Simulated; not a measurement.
# MgSe: the band gap up the ladder of functionals

An exercise on one series of results from a longer session: the logs are not shown, and one member is left open.

The runs shown are made with an electronic-structure code. PAW datasets, plane waves. These are computed values for a spin-unpolarised cell that may be hypothetical; none is a measurement.

### The system as given

The cell was relaxed beforehand with r2SCAN.

The symmetry is F-43m (No. 216, cubic); conventional cell a = 5.947 Å, 26.29 Å³ an atom. Mg has 4 Se at 2.58 Å; Se has 4 Mg at 2.58 Å.

Structure file:

```xyz
2
Lattice="0.0000 2.9735 2.9735 2.9735 0.0000 2.9735 2.9735 2.9735 0.0000" Properties=species:S:1:pos:R:3 pbc="T T T"
Mg    0.0000    0.0000    0.0000
Se    1.4868    1.4868    1.4868
```

The first run:

File input.yaml:

```yaml
crystal:
  lattice:
    - [0.0, 2.9735414867, 2.9735414867]
    - [2.9735414867, 0.0, 2.9735414867]
    - [2.9735414867, 2.9735414867, 0.0]
  atoms:
    - { symbol: Mg, position: [0.0, 0.0, 0.0] }
    - { symbol: Se, position: [0.25, 0.25, 0.25] }
kpoints:
  mp_grid: { grid: [8, 8, 8] }
  band_path:
    path:
      - [[0.0, 0.0, 0.0], [-0.5, -0.5, -3.941211423491e-34], [-0.375, -0.375, 0.25]]
      - [[-0.375, -1.410621214761e-17, 0.375], [0.0, 0.0, 0.0], [-9.404141431738e-18, -9.404141431738e-18, 0.5], [-0.5, -0.25, 0.25], [-0.5, -0.5, -3.941211423491e-34]]
    npoints: 10
hamiltonian:
  xc: pbe
scf:
  occupations: { method: fermi_dirac, width: 0.02 }
  n_extra_bands: 4
output:
  forces: true
  stress: true
  eigenvalues: true
```

The run is started by

```sh
$ dft run input.yaml --threads 2 --pin off --max-ram 2211MiB --backend cpu --events-out ev --progress --plain --runs-dir out
```

Steps of the session up to this table: PBE band path; r2SCAN; Single point with HSE06; Single point with PBE+SOC; PBE0 at the same geometry; LDA; One-shot GW from PBE; G0W0 on PBE; DDH-PBE0; HSE06+SOC at the same geometry; Single point with Hartree-Fock; r2SCANh at the same geometry.

One of the session's tables, all rows but one given; the rest of the session is left out.

```
                     level  gap (eV)
                       PBE      2.65
                    r2SCAN      3.33
                     HSE06      3.62
                   PBE+SOC         ?
                      PBE0      4.27
                       LDA      2.38
G0W0@PBE (156 empty bands)      4.07
G0W0@PBE (389 empty bands)      4.14
                  DDH-PBE0      4.03
                 HSE06+SOC      3.49
              Hartree-Fock      9.80
                   r2SCANh      3.86
```

Estimate the missing values for PBE+SOC.

**Answer.** gap (eV): 2.52. In the column «gap (eV)» it lies between LDA (2.38) and PBE (2.65).

Meshes: PBE 8×8×8, r2SCAN 8×8×8, HSE06 6×6×6, PBE+SOC 8×8×8, PBE0 6×6×6, LDA 8×8×8, DDH-PBE0 6×6×6, HSE06+SOC 4×4×4, Hartree-Fock 6×6×6, r2SCANh 6×6×6

The gap runs from 2.38 eV (LDA) to 9.80 eV (Hartree-Fock). PBE reaches 64 % of the G0W0@PBE value, and r2SCAN 81 %. PBE0 lies 0.65 eV above HSE06, which differs from it by screening the long-range exchange. Hartree-Fock lies above G0W0@PBE by 5.7 eV. No extrapolation in bands, cutoff or mesh was made for G0W0.

Caveats from the session: Warnings in the runs' records: stress scf threshold loose, stress exchange threshold loose.

Cost: 12 timed runs behind this (inputs of 2 atoms) needed 1.4 s to 2 min of wall time each (median 63 s), on 2 threads of Intel Xeon Platinum 8375C (Ice Lake). Among them: LDA single point, 1.4 s; PBE band structure, 2 s; r2SCAN single point, 3.2 s; HSE06 single point, 63 s; PBE0 single point, 63 s; r2SCANh single point, 98 s. This isn't a like-for-like benchmark. The hosts were shared, and the program was a development build.
